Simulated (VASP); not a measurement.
## MgSe (strained zincblende), r²SCAN single-point calculation: the unnamed code's output and VASP's

```
Mg Se
1.0
     0.00000    3.03301    2.88861
     3.03301    0.00000    2.88861
     3.03301    3.03301    0.00000
Mg Se
1 1
Direct
  0.00000 0.00000 0.00000
  0.25000 0.25000 0.25000
```

The unnamed code printed

```
SCF 1 converged in 6 iterations: F = -7407.462351 eV  dr2 = 7.86e-9
  greatest PAW one-centre occupation: 1.000 electrons in one spin orbital (limit 2), on the Mg atom at site 0 (counted from 0), in its partial waves of l = 0
NSCF: frozen V_eff on 6 k-points
SCF converged after 6 iterations
Free energy (F): -7407.462351 eV
Harris-Foulkes:  -7407.462351 eV  (|F-HF|=9.52e-9)
Internal energy: -7407.462351 eV  (E = F + TS)
E sigma→0 (E₀):  -7407.462351 eV
Fermi energy:    3.844421 eV
--- Per-component energies (eV) ---
  E_band       = -803.438950
  E_kinetic    = 195.362330
  E_local      = -4423.657342  (includes V_loc(G=0)·N_el)
  E_nonlocal   = -500.551415
  E_hartree    = 1949.872991
  E_xc         = -126.374189
  E_vxc        = -146.320462  (∫ρ·V_xc dr)
  E_paw        = -2220.951503  (= ΣΔE_a)
  E_vpaw       = 164.181705  (= ΣTr[D̂ρ^β])
  E_aug_tail   = -0.000209  (compensation charges beyond the density's cutoff)
  E_vtau       = 7.802128  (kinetic-family band-sum trace: ∫τ·v_τ [+ j·A + Jᵃ·Aᵃ] dr)
  E_ewald      = -2279.372037
  E_core_change = -1.790978  (= ΣΔE_core)
  E_smearing   = -0.000000  (= −TS)
  E_closure    = -0.000000  (closes the sum)
  Σ components = -7407.462351   (vs F -7407.462351, Δ=0.00e0)
--- Forces (eV/Å), atoms counted from 1 ---
  atom   1  Mg     0.00000000     0.00000000     0.00000000
  atom   2  Se    -0.00000000    -0.00000000     0.00000000
  max |Σ_I F_I| component: 9.71e-17 eV/Å
--- Stress (GPa, compression-positive) ---
       -0.859022       0.000000       0.000000
        0.000000      -0.859022       0.000000
        0.000000       0.000000       0.000334
  P = ⅓ Tr σ = -0.5726 GPa (-5.726 kbar)
--- Band table (eV; the first three rows and the last of 59) ---
  k-point 0: bands = ["-73.4380", "-42.4241", "-42.4187", "-42.4187", "-42.4186", "-42.4121", "-38.5437", "-38.5336", "-38.5336", "-8.2040", "3.7206", "3.7206", "3.8444", "7.0357", "11.5255", "11.5255", "11.5379"]
  k-point 1: bands = ["-73.4380", "-42.4240", "-42.4187", "-42.4187", "-42.4185", "-42.4121", "-38.5438", "-38.5338", "-38.5336", "-8.1295", "3.0389", "3.6479", "3.7587", "7.7363", "11.3423", "11.6793", "11.7425"]
  k-point 2: bands = ["-73.4379", "-42.4240", "-42.4187", "-42.4185", "-42.4185", "-42.4121", "-38.5441", "-38.5342", "-38.5338", "-7.9384", "1.8500", "3.4847", "3.6518", "8.5574", "11.4763", "11.6095", "11.9884"]
  k-point 58: bands = ["-73.4379", "-42.4238", "-42.4184", "-42.4183", "-42.4183", "-42.4122", "-38.5455", "-38.5344", "-38.5344", "-7.4060", "1.0254", "2.5092", "2.5092", "7.5945", "9.0174", "15.6431", "15.7849"]
```

The two codes use different PAW datasets and cutoffs. VASP's cell holds 8 valence electrons and the unnamed code's 26. The unnamed code's stress includes a Pulay correction; VASP's doesn't.

Question: What does VASP give for the same cell and level of theory?

Answer: gap between bands v and c 3.17 eV; least direct gap 3.17 eV; pressure -0.8 GPa.

From OUTCAR

```
k-points           NKPTS =     59   k-points in BZ     NKDIM =     59   number of bands    NBANDS=     11

   NELECT =       8.0000    total number of electrons

   dimension x,y,z NGX =    32 NGY =   32 NGZ =   32
   dimension x,y,z NGXF=    64 NGYF=   64 NGZF=   64

  energy-cutoff  :      520.00
  volume of cell :       53.15
      direct lattice vectors                 reciprocal lattice vectors
     0.000000000  3.033012316  2.888611969    -0.164852611  0.164852611  0.173093515
     3.033012316  0.000000000  2.888611969     0.164852611 -0.164852611  0.173093515
     3.033012316  3.033012316  0.000000000     0.164852611  0.164852611 -0.173093515

 k-points in reciprocal lattice and weights: KPOINTS created by Atomic Simulation Env
   0.00000000  0.00000000  0.00000000       0.002
   0.12500000  0.00000000  0.00000000       0.016
   0.25000000  0.00000000  0.00000000       0.016
   0.37500000  0.00000000  0.00000000       0.016
   0.50000000  0.00000000  0.00000000       0.008
   0.12500000  0.12500000  0.00000000       0.004
   0.25000000  0.12500000  0.00000000       0.016
   0.37500000  0.12500000  0.00000000       0.016
   ...

 E-fermi :   0.4419

 k-point     1 :       0.0000    0.0000    0.0000
  band No.  band energies     occupation
      1     -11.6665      2.00000
      2       0.2601      2.00000
      3       0.2601      2.00000
      4       0.3846      2.00000
      5       3.5592      0.00000
      6       8.0424      0.00000
      7       8.0424      0.00000
      8       8.0540      0.00000
      9      10.8023      0.00000
     10      11.5546      0.00000
     11      12.8457      0.00000

 k-point     2 :       0.1250    0.0000    0.0000
  band No.  band energies     occupation
      1     -11.5924      2.00000
      2      -0.4240      2.00000
      3       0.1870      2.00000
      4       0.2984      2.00000
      5       4.2613      0.00000
      6       7.8601      0.00000
      7       8.1964      0.00000
      8       8.2588      0.00000
      9      10.3691      0.00000
     10      10.9091      0.00000
     11      12.7976      0.00000

 k-point     3 :       0.2500    0.0000    0.0000
  band No.  band energies     occupation
      1     -11.4028      2.00000
      2      -1.6151      2.00000
      3       0.0231      2.00000
      4       0.1907      2.00000
      5       5.0802      0.00000
      6       7.9995      0.00000
      7       8.1321      0.00000
      8       8.5079      0.00000
      9      10.6226      0.00000
     10      10.6969      0.00000
     11      11.9837      0.00000

 k-point     4 :       0.3750    0.0000    0.0000
  band No.  band energies     occupation
      1     -11.1945      2.00000
      2      -2.5283      2.00000
      3      -0.1262      2.00000
      4       0.0939      2.00000
      5       5.1836      0.00000
      6       7.7571      0.00000
      7       8.1786      0.00000
      8       8.8486      0.00000
      9      11.6609      0.00000
     10      12.0968      0.00000
     11      12.1690      0.00000

 k-point     5 :       0.5000    0.0000    0.0000
  band No.  band energies     occupation
      1     -11.1017      2.00000
      2      -2.8680      2.00000
      3      -0.1843      2.00000
      4       0.0562      2.00000
      5       5.1341      0.00000
      6       7.5922      0.00000
      7       8.0684      0.00000
      8       9.0666      0.00000
      9      12.6412      0.00000
     10      13.4521      0.00000
     11      14.0074      0.00000

 k-point     6 :       0.1250    0.1250    0.0000
  band No.  band energies     occupation
      1     -11.5614      2.00000
      2      -0.3627      2.00000
      3       0.0428      2.00000
      4       0.0428      2.00000
      5       4.5609      0.00000
      6       7.4068      0.00000
      7       8.4832      0.00000
      8       8.4832      0.00000
      9      10.1304      0.00000
     10      11.0810      0.00000
     11      13.8074      0.00000

 k-point     7 :       0.2500    0.1250    0.0000
  band No.  band energies     occupation
      1     -11.4052      2.00000
      2      -1.3092      2.00000
      3      -0.1616      2.00000
      4      -0.0316      2.00000
      5       5.3702      0.00000
      6       7.1303      0.00000
      7       8.5523      0.00000
      8       8.7229      0.00000
      9       9.8672      0.00000
     10      11.3992      0.00000
     11      13.0409      0.00000

 k-point     8 :       0.3750    0.1250    0.0000
  band No.  band energies     occupation
      1     -11.2004      2.00000
      2      -2.2394      2.00000
      3      -0.3043      2.00000
      4      -0.1822      2.00000
      5       5.6074      0.00000
      6       7.5445      0.00000
      7       8.2429      0.00000
      8       8.4064      0.00000
      9      10.9796      0.00000
     10      12.7034      0.00000
     11      12.8595      0.00000

 ...

  Total       -0.3529366     -0.3529366     -0.0619264      0.0000000      0.0000000     -0.0000000
  in kB      -10.6399539    -10.6399539     -1.8668904      0.0000000      0.0000000     -0.0000000
  external PRESSURE =      -7.7155994 kB  Pullay stress =       0.0000000 kB

 POSITION                                       TOTAL-FORCE (eV/Angst)
 -----------------------------------------------------------------------------------
      0.00000      0.00000      0.00000         0.000000      0.000000      0.000000
      1.51651      1.51651      1.44431        -0.000000     -0.000000     -0.000000
 -----------------------------------------------------------------------------------
    total drift:                                0.000004      0.000004      0.000005

  FREE ENERGIE OF THE ION-ELECTRON SYSTEM (eV)
  ---------------------------------------------------
  free  energy   TOTEN  =       -21.3917083493 eV

  energy  without entropy=      -21.3917083493  energy(sigma->0) =      -21.39170835
```

The r2SCAN single point behind this (2 atoms in its input) needed 58 s (wall time) on one MPI rank of Intel Xeon Platinum 8488C. Launch command: `mpirun -np 1 vasp_std`. The host was shared with other jobs, which can slow a run.
